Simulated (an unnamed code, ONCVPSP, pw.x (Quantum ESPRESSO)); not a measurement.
# From atom to crystal: ONCV potential for Ir

| Property | Result |
| --- | --- |
| Element | iridium |
| Generator | ONCVPSP 4.0.1.1 (patched build) |
| Type | optimised norm-conserving Vanderbilt (ONCV) |
| Functional | LDA (Perdew-Wang 92) |
| Relativity | scalar-relativistic |
| Frozen core | [Kr] 4d10 4f14 |
| Valence charge | 17 |
| Reference configuration | 5s2 5p6 5d7 6s2 |
| Partial waves | 5s+6s: rc 1.35 bohr, ncon 3, nbas 8, qcut 7.8 1/bohr, 2 projectors; 5p: rc 1.90 bohr, ncon 4, nbas 8, qcut 8.2 1/bohr, 2 projectors, debl 2.8 Ha; 5d: rc 1.65 bohr, ncon 3, nbas 7, qcut 6.2 1/bohr, 3 projectors, debl 4 Ha |
| Local potential | polynomial inside 1.10 bohr (lpopt 4, dvloc0 -1 Ha) |
| Core correction | Teter function, fcfact 5.75, rcfact 1.45 |

Crystal test: bcc Ir in pw.x 7.5, no spin, 15³ k-points, Fermi–Dirac smearing 0.01 Ry, cutoffs 70/280 Ry. The reference is all-electron LAPW (unnamed code) with the same functional, mesh and smearing; V0 and B0 come from Birch–Murnaghan fits to the pressures at five volumes. Errors are pseudo minus all-electron; Δ is the rms difference of the E(V) curves that follow from these fits, minima aligned, over ±6 % about the mean V0. Mesh and smearing are coarse, so the numbers serve the comparison and aren't converged zero-temperature values; the lattice is a test structure that the element need not adopt.

```
V (Å³/atom)  P all-electron (GPa)  P pseudo (GPa)
     13.646                 20.63           15.35
     14.005                  9.50            4.77
     14.364                 -0.10           -4.34
     14.723                 -8.37          -12.17
     15.082                -15.47          -18.90
```

All-electron: a0 = 3.062 Å (V0 = 14.36 Å³/atom), B0 = 356.2 GPa.

Pseudopotential: mean pressure error (GPa): -4.29; a0 (Å): 3.050; a0 error (%): -0.40; B0 error (%): +0.8; Δ (meV/atom): 13.7.

**Question.** At the middle volume, how do free energy and pressure move when the wave cutoff is lowered (ecutrho kept at four times it)?

**Answer.**

```tsv
cutoff (Ry)	shift of F (meV/atom)	shift of P (GPa)
32	+2921.5	-119.37
42	+465.4	-28.36
56	+15.2	-1.95
```

Input at the middle volume:

```
&control
  calculation='scf', prefix='x', pseudo_dir='./', outdir='./tmp', tstress=.true., disk_io='none'
/
&system
  ibrav=0, nat=1, ntyp=1, ecutwfc=70, ecutrho=280, nbnd=17,
  occupations='smearing', smearing='fd', degauss=0.01
/
&electrons
  conv_thr=1e-09, mixing_beta=0.4, electron_maxstep=70
/
ATOMIC_SPECIES
Ir 1.0 Ir.UPF
CELL_PARAMETERS angstrom
  -1.53134062 1.53134062 1.53134062
  1.53134062 -1.53134062 1.53134062
  1.53134062 1.53134062 -1.53134062
ATOMIC_POSITIONS crystal
Ir 0.0000 0.0000 0.0000
K_POINTS automatic
15 15 15 0 0 0
```

```bash
pw.x < Ir.scf.in > Ir.scf.out
```

Lines of the output:

```
Message from routine setup:
     using ibrav=0 with symmetry is DISCOURAGED, use correct ibrav instead
     lattice parameter (alat)  =       5.0122  a.u.
     unit-cell volume          =      96.9331 (a.u.)^3
     number of electrons       =        17.00
     number of Kohn-Sham states=           17
     kinetic-energy cutoff     =      70.0000  Ry
     charge density cutoff     =     280.0000  Ry
     scf convergence threshold =      1.0E-09
     Exchange-correlation= SLA  PW   NOGX NOGC
     number of k points=   120  Fermi-Dirac smearing, width (Ry)=  0.0100
     iteration #  1     ecut=    70.00 Ry     beta= 0.40
     total energy              =    -237.57959154 Ry
     estimated scf accuracy    <       0.00980683 Ry
     iteration #  2     ecut=    70.00 Ry     beta= 0.40
     total energy              =    -237.58074388 Ry
     estimated scf accuracy    <       0.00059537 Ry
     iteration #  3     ecut=    70.00 Ry     beta= 0.40
     total energy              =    -237.58079495 Ry
     estimated scf accuracy    <       0.00009377 Ry
     iteration #  4     ecut=    70.00 Ry     beta= 0.40
     total energy              =    -237.58079955 Ry
     estimated scf accuracy    <       0.00000133 Ry
     iteration #  5     ecut=    70.00 Ry     beta= 0.40
     total energy              =    -237.58079995 Ry
     estimated scf accuracy    <       0.00000021 Ry
     iteration #  6     ecut=    70.00 Ry     beta= 0.40
     total energy              =    -237.58079996 Ry
     estimated scf accuracy    <          2.2E-09 Ry
     iteration #  7     ecut=    70.00 Ry     beta= 0.40
     the Fermi energy is    24.7779 ev
!    total energy              =    -237.58079996 Ry
     estimated scf accuracy    <          2.2E-10 Ry
     smearing contrib. (-TS)   =      -0.00914086 Ry
     The total energy is F=E-TS. E is the sum of the following terms:
     one-electron contribution =     -34.17692554 Ry
     hartree contribution      =      29.88943496 Ry
     xc contribution           =     -51.56234215 Ry
     ewald contribution        =    -181.72182637 Ry
     convergence has been achieved in   7 iterations
          total   stress  (Ry/bohr**3)                   (kbar)     P=      -43.37
     Message from routine punch:
     Nothing written, as per user request (disk_io='none')
```

The run at the middle volume (120 k-points, 7 iterations) took about 44 s on one core of a shared host (Neoverse-N1, 64 threads, 124 GiB, load 58).
